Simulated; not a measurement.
# Deformation potentials of Al2O3 (Corundum) by GW

Does the cheap functional get the change of gap under strain right for Al2O3 (Corundum)?

Calculated with an electronic-structure code; a semilocal functional, HSE06 and G0W0, plane waves, PAW.

This is a report of a sequence of runs, with most program output left out.

## 1. The structure

It takes space group R-3c (No. 167, trigonal). The conventional cell has a = 4.760 Å, b = 4.760 Å, c = 12.996 Å, α = 90.00°, β = 90.00°, γ = 120.00°. Nearest to Al lie 6 O at 1.85 to 1.97 Å. O has 4 Al at 1.85 to 1.97 Å nearest. Farther neighbours and most contacts between anions are not listed.

Coordinates:

```cif
data_structure
_symmetry_space_group_name_H-M 'R-3c:H'
_symmetry_Int_Tables_number 167
_cell_length_a 4.7605
_cell_length_b 4.7605
_cell_length_c 12.9956
_cell_angle_alpha 90.000
_cell_angle_beta 90.000
_cell_angle_gamma 120.000
_cell_volume 255.05
loop_
_atom_site_label
_atom_site_type_symbol
_atom_site_symmetry_multiplicity
_atom_site_Wyckoff_symbol
_atom_site_fract_x
_atom_site_fract_y
_atom_site_fract_z
_atom_site_occupancy
Al1 Al 12 c 0.33333 0.66667 0.01883 1
O1 O 18 e 0.30668 0.00000 0.25000 1
```

The start is a cell from the Crystallography Open Database.

## 2. Unstrained: relaxing the ions

A relaxation at this level of theory: leftover forces would pass straight into the levels.

This step: DFT, PBE, plane waves, PAW; PAW set soft_1.

File input.yaml:

```yaml
crystal:
  lattice:
    - [2.38025, 1.3742379782, 4.3318666667]
    - [-2.38025, 1.3742379782, 4.3318666667]
    - [0.0, -2.7484759565, 4.3318666667]
  atoms:
    - { symbol: Al, position: [0.35216, 0.35216, 0.35216] }
    - { symbol: Al, position: [0.14784, 0.14784, 0.14784] }
    - { symbol: Al, position: [0.64784, 0.64784, 0.64784] }
    - { symbol: Al, position: [0.85216, 0.85216, 0.85216] }
    - { symbol: O, position: [0.55668, 0.94332, 0.25] }
    - { symbol: O, position: [0.25, 0.55668, 0.94332] }
    - { symbol: O, position: [0.94332, 0.25, 0.55668] }
    - { symbol: O, position: [0.44332, 0.05668, 0.75] }
    - { symbol: O, position: [0.75, 0.44332, 0.05668] }
    - { symbol: O, position: [0.05668, 0.75, 0.44332] }
kpoints:
  mp_grid: { grid: [6, 6, 6] }
hamiltonian:
  xc: pbe
  pseudopotentials: { kind: paw, paw: { folder: soft_1 } }
scf:
  occupations: { method: fermi_dirac, width: 0.02 }
relax:
  f_tol: 0.01
```

Run with:

```bash
$ dft run input.yaml --threads 3 --pin off --max-ram 92160MiB --backend cuda --events-out ev --progress --plain --runs-dir out --devices 1 --max-vram 13GiB
```

Elapsed: 11 s, on 1 × NVIDIA H100 80GB HBM3 (shared by 6 runs) with 3 threads of AMD EPYC 7R13 (Zen 3), shared host; peak memory 0.92 GiB.

Hardly anything moved in the relaxation; the energy changed by under 0.2 meV an atom.

## 3. Unstrained: PBE

File input.yaml:

```yaml
crystal:
  lattice:
    - [2.38025, 1.3742379782, 4.3318666667]
    - [-2.38025, 1.3742379782, 4.3318666667]
    - [0.0, -2.7484759565, 4.3318666667]
  atoms:
    - { symbol: Al, position: [0.3520565183, 0.3520565183, 0.3520565183] }
    - { symbol: Al, position: [0.1479434817, 0.1479434817, 0.1479434817] }
    - { symbol: Al, position: [0.6479434817, 0.6479434817, 0.6479434817] }
    - { symbol: Al, position: [0.8520565183, 0.8520565183, 0.8520565183] }
    - { symbol: O, position: [0.5564355158, 0.9435644842, 0.25] }
    - { symbol: O, position: [0.25, 0.5564355158, 0.9435644842] }
    - { symbol: O, position: [0.9435644842, 0.25, 0.5564355158] }
    - { symbol: O, position: [0.4435644842, 0.0564355158, 0.75] }
    - { symbol: O, position: [0.75, 0.4435644842, 0.0564355158] }
    - { symbol: O, position: [0.0564355158, 0.75, 0.4435644842] }
kpoints:
  mp_grid: { grid: [6, 6, 6] }
  band_path:
    path:
      - [0.0, 0.0, 0.0]
      - [0.5, 0.5, 0.5]
      - [0.76623952, 0.23376048, 0.5]
      - [0.5, -0.23376048, 0.23376048]
      - [0.5, 0.0, 0.0]
      - [0.36688024, -0.36688024, 0.0]
      - [0.63311976, 0.0, 0.36688024]
      - [0.5, 0.0, 0.5]
    npoints: 1
hamiltonian:
  xc: pbe
  pseudopotentials: { kind: paw, paw: { folder: soft_1 } }
scf:
  occupations: { method: fermi_dirac, width: 0.02 }
  n_extra_bands: 7
output:
  eigenvalues: true
  forces: true
  stress: true
```

It took 9.9 s on 1 × NVIDIA H100 80GB HBM3 (shared by 6 runs) with 3 threads; peak memory 0.93 GiB; 3.8 s of CPU time.

Numbers from this step:

```
pressure             : 7.227 GPa
gap                  : 6.226 eV
valence top at       : Γ
conduction bottom at : Γ
least direct gap     : 6.226 eV
```

The gap is direct, at Γ. The pressure of 7 GPa says that this functional would expand the cell; it is kept.

## 4. Unstrained: G0W0

Now the one-shot GW correction: screening in the RPA, then the self-energy of the levels asked for. This step takes PAW set soft_1 files.

This step: G0W0 on PBE, plane waves, PAW; PAW set soft_1.

input.yaml, the sections that differ from step 3:

```yaml
kpoints:
  mp_grid: { grid: [4, 4, 4] }
scf:
  occupations: { method: fixed }
gw:
  n_empty_bands: 319
  ecut_chi: 140
  qp_bands: [v3, c3]
  qp_kpoints: band_edges
  screening: { model: contour_deformation }
# crystal, hamiltonian: as in step 3
# output: removed
```

Run time: 31 s. Hardware: 1 × NVIDIA H100 80GB HBM3 (shared by 6 runs) with 3 threads; peak memory 1.4 GiB; 31 s of CPU time.

Numbers from this step:

```yaml
bands_summed: 343
rpa_eps_infinity_on_this_mesh_eigenvalues: 3.062, 3.091, 3.091
plane_waves_in_the_screening_matrix: 321
q_points_in_the_mesh: 64
g0w0_gap_on_the_mesh: 8.882 eV
k_of_the_valence_top: 0, 0, 0
k_of_the_conduction_bottom: 0, 0, 0
starting_gap_on_the_mesh: 6.226 eV
z_at_the_valence_top: 0.8084
z_at_the_conduction_bottom: 0.8507
least_direct_g0w0_gap_on_the_computed_points: 8.882 eV
```

The gap on the mesh goes from 6.23 eV to 8.88 eV, a correction of +2.66 eV. Between the two edge states, bare exchange in place of the xc potential would open the gap by 10.78 eV, and correlation takes back 8.12 eV.

## 5. Unstrained: HSE06

The screened hybrid is the usual rung above semilocal functionals: a quarter of exact exchange, cut off beyond a few ångström.

This step: DFT, HSE06, plane waves, PAW; PAW set soft_1.

input.yaml, as its differences from that of step 4:

```diff
@@ -18,4 +18,15 @@
   mp_grid: { grid: [4, 4, 4] }
+  band_path:
+    path:
+      - [0.0, 0.0, 0.0]
+      - [0.5, 0.5, 0.5]
+      - [0.76623952, 0.23376048, 0.5]
+      - [0.5, -0.23376048, 0.23376048]
+      - [0.5, 0.0, 0.0]
+      - [0.36688024, -0.36688024, 0.0]
+      - [0.63311976, 0.0, 0.36688024]
+      - [0.5, 0.0, 0.5]
+    npoints: 1
 hamiltonian:
-  xc: pbe
+  xc: hse06
   pseudopotentials: { kind: paw, paw: { folder: soft_1 } }
@@ -23,7 +34,4 @@
   occupations: { method: fixed }
-gw:
-  n_empty_bands: 319
-  ecut_chi: 140
-  qp_bands: [v3, c3]
-  qp_kpoints: band_edges
-  screening: { model: contour_deformation }
+  n_extra_bands: 7
+output:
+  eigenvalues: true
```

Wall time 30 s (1 × NVIDIA H100 80GB HBM3 (shared by 6 runs) with 3 threads); peak memory 1.3 GiB; 30 s of CPU time.

Numbers from this step:

```
gap                     : 8.090 eV
valence top at          : Γ
conduction bottom at    : Γ
least direct gap        : 8.090 eV
exact-exchange fraction : 0.25
```

The gap stands +1.86 eV against PBE.

## 6. Hydrostatic +1.5 %: relaxing the ions

This step: DFT, PBE, plane waves, PAW; PAW set soft_1.

The cell differs from the one that the last finished run ended in (a 5.130 → 5.207 Å, b 5.130 → 5.207 Å, c 5.130 → 5.207 Å).

File input.yaml:

```yaml
crystal:
  lattice:
    - [2.41595375, 1.3948515479, 4.3968446667]
    - [-2.41595375, 1.3948515479, 4.3968446667]
    - [0.0, -2.7897030958, 4.3968446667]
  atoms:
    - { symbol: Al, position: [0.3520565183, 0.3520565183, 0.3520565183] }
    - { symbol: Al, position: [0.1479434817, 0.1479434817, 0.1479434817] }
    - { symbol: Al, position: [0.6479434817, 0.6479434817, 0.6479434817] }
    - { symbol: Al, position: [0.8520565183, 0.8520565183, 0.8520565183] }
    - { symbol: O, position: [0.5564355158, 0.9435644842, 0.25] }
    - { symbol: O, position: [0.25, 0.5564355158, 0.9435644842] }
    - { symbol: O, position: [0.9435644842, 0.25, 0.5564355158] }
    - { symbol: O, position: [0.4435644842, 0.0564355158, 0.75] }
    - { symbol: O, position: [0.75, 0.4435644842, 0.0564355158] }
    - { symbol: O, position: [0.0564355158, 0.75, 0.4435644842] }
kpoints:
  mp_grid: { grid: [6, 6, 6] }
hamiltonian:
  xc: pbe
  pseudopotentials: { kind: paw, paw: { folder: soft_1 } }
scf:
  occupations: { method: fermi_dirac, width: 0.02 }
relax:
  f_tol: 0.01
output:
  write_density: true
  write_potential: true
  elf: true
  volumetric_format: npy
```

Run time: 9.8 s. Hardware: 1 × NVIDIA H100 80GB HBM3 (shared by 6 runs) with 3 threads; peak memory 0.94 GiB; 4.6 s of CPU time.

Hardly anything moved in the relaxation; the energy changed by under 0.2 meV an atom.

## 7. Hydrostatic +1.5 %: PBE

File input.yaml:

```yaml
crystal:
  lattice:
    - [2.41595375, 1.3948515479, 4.3968446667]
    - [-2.41595375, 1.3948515479, 4.3968446667]
    - [0.0, -2.7897030958, 4.3968446667]
  atoms:
    - { symbol: Al, position: [0.3521677644, 0.3521677644, 0.3521677644] }
    - { symbol: Al, position: [0.1478322356, 0.1478322356, 0.1478322356] }
    - { symbol: Al, position: [0.6478322356, 0.6478322356, 0.6478322356] }
    - { symbol: Al, position: [0.8521677644, 0.8521677644, 0.8521677644] }
    - { symbol: O, position: [0.556070774, 0.943929226, 0.25] }
    - { symbol: O, position: [0.25, 0.556070774, 0.943929226] }
    - { symbol: O, position: [0.943929226, 0.25, 0.556070774] }
    - { symbol: O, position: [0.443929226, 0.056070774, 0.75] }
    - { symbol: O, position: [0.75, 0.443929226, 0.056070774] }
    - { symbol: O, position: [0.056070774, 0.75, 0.443929226] }
kpoints:
  mp_grid: { grid: [6, 6, 6] }
  band_path:
    path:
      - [0.0, 0.0, 0.0]
      - [0.5, 0.5, 0.5]
      - [0.76623952, 0.23376048, 0.5]
      - [0.5, -0.23376048, 0.23376048]
      - [0.5, 0.0, 0.0]
      - [0.36688024, -0.36688024, 0.0]
      - [0.63311976, 0.0, 0.36688024]
      - [0.5, 0.0, 0.5]
    npoints: 1
hamiltonian:
  xc: pbe
  pseudopotentials: { kind: paw, paw: { folder: soft_1 } }
scf:
  occupations: { method: fermi_dirac, width: 0.02 }
  n_extra_bands: 7
output:
  eigenvalues: true
  forces: true
  stress: true
```

It took 11 s on 1 × NVIDIA H100 80GB HBM3 (shared by 6 runs) with 3 threads; peak memory 0.91 GiB; 6.9 s of CPU time.

This step gave:

```yaml
pressure: -3.385 GPa
gap: 5.676 eV
valence_top_at: Γ
conduction_bottom_at: Γ
least_direct_gap: 5.676 eV
```

The gap is direct, at Γ.

## 8. Hydrostatic +1.5 %: G0W0

This step: G0W0 on PBE, plane waves, PAW; PAW set soft_1.

input.yaml, the sections that differ from step 7:

```yaml
kpoints:
  mp_grid: { grid: [4, 4, 4] }
scf:
  occupations: { method: fixed }
gw:
  n_empty_bands: 319
  ecut_chi: 140
  qp_bands: [v3, c3]
  qp_kpoints: band_edges
  screening: { model: contour_deformation }
# crystal, hamiltonian: as in step 7
# output: removed
```

Wall time 29 s (1 × NVIDIA H100 80GB HBM3 (shared by 6 runs) with 3 threads); peak memory 1.4 GiB.

This step gave:

- bands summed: 343
- RPA ε∞ on this mesh (eigenvalues): 3.113, 3.143, 3.143
- plane waves in the screening matrix: 333
- G0W0 gap on the mesh: 8.224 eV
- k of the valence top: 0, 0, 0
- k of the conduction bottom: 0, 0, 0
- starting gap on the mesh: 5.676 eV
- least direct G0W0 gap on the computed points: 8.224 eV

The gap on the mesh goes from 5.68 eV to 8.22 eV, a correction of +2.55 eV. Between the two edge states, bare exchange in place of the xc potential would open the gap by 10.58 eV, and correlation takes back 8.03 eV.

## 9. Hydrostatic +1.5 %: HSE06

This step: DFT, HSE06, plane waves, PAW; PAW set soft_1.

input.yaml, as its differences from that of step 8:

```diff
@@ -18,4 +18,15 @@
   mp_grid: { grid: [4, 4, 4] }
+  band_path:
+    path:
+      - [0.0, 0.0, 0.0]
+      - [0.5, 0.5, 0.5]
+      - [0.76623952, 0.23376048, 0.5]
+      - [0.5, -0.23376048, 0.23376048]
+      - [0.5, 0.0, 0.0]
+      - [0.36688024, -0.36688024, 0.0]
+      - [0.63311976, 0.0, 0.36688024]
+      - [0.5, 0.0, 0.5]
+    npoints: 1
 hamiltonian:
-  xc: pbe
+  xc: hse06
   pseudopotentials: { kind: paw, paw: { folder: soft_1 } }
@@ -23,7 +34,4 @@
   occupations: { method: fixed }
-gw:
-  n_empty_bands: 319
-  ecut_chi: 140
-  qp_bands: [v3, c3]
-  qp_kpoints: band_edges
-  screening: { model: contour_deformation }
+  n_extra_bands: 7
+output:
+  eigenvalues: true
```

Run time: 28 s. Hardware: 1 × NVIDIA H100 80GB HBM3 (shared by 6 runs) with 3 threads; peak memory 1.3 GiB.

This step gave:

```
gap                  : 7.497 eV
valence top at       : Γ
conduction bottom at : Γ
least direct gap     : 7.497 eV
```

The gap stands +1.82 eV against PBE.

## 10. Hydrostatic +1.0 %: relaxing the ions

This step: DFT, PBE, plane waves, PAW; PAW set soft_1.

The cell differs from the one that the last finished run ended in (a 5.207 → 5.182 Å, b 5.207 → 5.182 Å, c 5.207 → 5.182 Å).

File input.yaml:

```yaml
crystal:
  lattice:
    - [2.4040525, 1.387980358, 4.3751853334]
    - [-2.4040525, 1.387980358, 4.3751853334]
    - [0.0, -2.7759607161, 4.3751853334]
  atoms:
    - { symbol: Al, position: [0.3520565183, 0.3520565183, 0.3520565183] }
    - { symbol: Al, position: [0.1479434817, 0.1479434817, 0.1479434817] }
    - { symbol: Al, position: [0.6479434817, 0.6479434817, 0.6479434817] }
    - { symbol: Al, position: [0.8520565183, 0.8520565183, 0.8520565183] }
    - { symbol: O, position: [0.5564355158, 0.9435644842, 0.25] }
    - { symbol: O, position: [0.25, 0.5564355158, 0.9435644842] }
    - { symbol: O, position: [0.9435644842, 0.25, 0.5564355158] }
    - { symbol: O, position: [0.4435644842, 0.0564355158, 0.75] }
    - { symbol: O, position: [0.75, 0.4435644842, 0.0564355158] }
    - { symbol: O, position: [0.0564355158, 0.75, 0.4435644842] }
kpoints:
  mp_grid: { grid: [6, 6, 6] }
hamiltonian:
  xc: pbe
  pseudopotentials: { kind: paw, paw: { folder: soft_1 } }
scf:
  occupations: { method: fermi_dirac, width: 0.02 }
relax:
  f_tol: 0.01
```

The job ended after 5.5 s (1 × NVIDIA H100 80GB HBM3 (shared by 6 runs) with 3 threads; peak memory 0.92 GiB).

Hardly anything moved in the relaxation; the energy changed by under 0.2 meV an atom.

## 11. Hydrostatic +1.0 %: PBE

File input.yaml:

```yaml
crystal:
  lattice:
    - [2.4040525, 1.387980358, 4.3751853334]
    - [-2.4040525, 1.387980358, 4.3751853334]
    - [0.0, -2.7759607161, 4.3751853334]
  atoms:
    - { symbol: Al, position: [0.3521230188, 0.3521230188, 0.3521230188] }
    - { symbol: Al, position: [0.1478769812, 0.1478769812, 0.1478769812] }
    - { symbol: Al, position: [0.6478769812, 0.6478769812, 0.6478769812] }
    - { symbol: Al, position: [0.8521230188, 0.8521230188, 0.8521230188] }
    - { symbol: O, position: [0.5562108496, 0.9437891504, 0.25] }
    - { symbol: O, position: [0.25, 0.5562108496, 0.9437891504] }
    - { symbol: O, position: [0.9437891504, 0.25, 0.5562108496] }
    - { symbol: O, position: [0.4437891504, 0.0562108496, 0.75] }
    - { symbol: O, position: [0.75, 0.4437891504, 0.0562108496] }
    - { symbol: O, position: [0.0562108496, 0.75, 0.4437891504] }
kpoints:
  mp_grid: { grid: [6, 6, 6] }
  band_path:
    path:
      - [0.0, 0.0, 0.0]
      - [0.5, 0.5, 0.5]
      - [0.76623952, 0.23376048, 0.5]
      - [0.5, -0.23376048, 0.23376048]
      - [0.5, 0.0, 0.0]
      - [0.36688024, -0.36688024, 0.0]
      - [0.63311976, 0.0, 0.36688024]
      - [0.5, 0.0, 0.5]
    npoints: 1
hamiltonian:
  xc: pbe
  pseudopotentials: { kind: paw, paw: { folder: soft_1 } }
scf:
  occupations: { method: fermi_dirac, width: 0.02 }
  n_extra_bands: 7
output:
  eigenvalues: true
  forces: true
  stress: true
```

Wall time 6.7 s (1 × NVIDIA H100 80GB HBM3 (shared by 6 runs) with 3 threads); peak memory 0.93 GiB.

Numbers from this step:

```
pressure             : -0.07486 GPa
gap                  : 5.856 eV
valence top at       : Γ
conduction bottom at : Γ
least direct gap     : 5.856 eV
```

The gap is direct, at Γ.

## 12. Hydrostatic +1.0 %: G0W0

This step: G0W0 on PBE, plane waves, PAW; PAW set soft_1.

input.yaml, the sections that differ from step 11:

```yaml
kpoints:
  mp_grid: { grid: [4, 4, 4] }
scf:
  occupations: { method: fixed }
gw:
  n_empty_bands: 319
  ecut_chi: 140
  qp_bands: [v3, c3]
  qp_kpoints: band_edges
  screening: { model: contour_deformation }
# crystal, hamiltonian: as in step 11
# output: removed
```

It took 28 s on 1 × NVIDIA H100 80GB HBM3 (shared by 6 runs) with 3 threads; peak memory 1.4 GiB; 34 s of CPU time.

Numbers from this step:

* bands summed: 343
* RPA ε∞ on this mesh (eigenvalues): 3.095, 3.125, 3.125
* plane waves in the screening matrix: 327
* G0W0 gap on the mesh: 8.440 eV
* k of the valence top: 0, 0, 0
* k of the conduction bottom: 0, 0, 0
* starting gap on the mesh: 5.856 eV
* least direct G0W0 gap on the computed points: 8.440 eV

The gap on the mesh goes from 5.86 eV to 8.44 eV, a correction of +2.58 eV. Between the two edge states, bare exchange in place of the xc potential would open the gap by 10.64 eV, and correlation takes back 8.06 eV.

## 13. Hydrostatic +1.0 %: HSE06

This step: DFT, HSE06, plane waves, PAW; PAW set soft_1.

input.yaml, as its differences from that of step 12:

```diff
@@ -18,4 +18,15 @@
   mp_grid: { grid: [4, 4, 4] }
+  band_path:
+    path:
+      - [0.0, 0.0, 0.0]
+      - [0.5, 0.5, 0.5]
+      - [0.76623952, 0.23376048, 0.5]
+      - [0.5, -0.23376048, 0.23376048]
+      - [0.5, 0.0, 0.0]
+      - [0.36688024, -0.36688024, 0.0]
+      - [0.63311976, 0.0, 0.36688024]
+      - [0.5, 0.0, 0.5]
+    npoints: 1
 hamiltonian:
-  xc: pbe
+  xc: hse06
   pseudopotentials: { kind: paw, paw: { folder: soft_1 } }
@@ -23,7 +34,4 @@
   occupations: { method: fixed }
-gw:
-  n_empty_bands: 319
-  ecut_chi: 140
-  qp_bands: [v3, c3]
-  qp_kpoints: band_edges
-  screening: { model: contour_deformation }
+  n_extra_bands: 7
+output:
+  eigenvalues: true
```

Wall time 34 s (1 × NVIDIA H100 80GB HBM3 (shared by 6 runs) with 3 threads); peak memory 1.3 GiB; 30 s of CPU time.

This step gave:

```yaml
gap: 7.692 eV
valence_top_at: Γ
conduction_bottom_at: Γ
least_direct_gap: 7.692 eV
```

The gap stands +1.84 eV against PBE.

(Part 1 of 3 ends here.)

[Paths, hosts, dates, memory and timing lines, banners, echoed tables and standing remarks are left out of the program output.]

[Logs are printed without paths, hosts, clocks, repeated set-up lines and the standing remarks that a program may print on its own settings, such as how far it seeks lower states.]

[Runs of the session that timed out or met a known fault of the program may be left out.]

[Cells called generated may have been cut or substituted from an entry of the Crystallography Open Database or the Materials Project.]

[Hosts, paths, dates, database ids (printed as entryN), source tags and the programs' standing remarks are cut or masked in the printed files.]
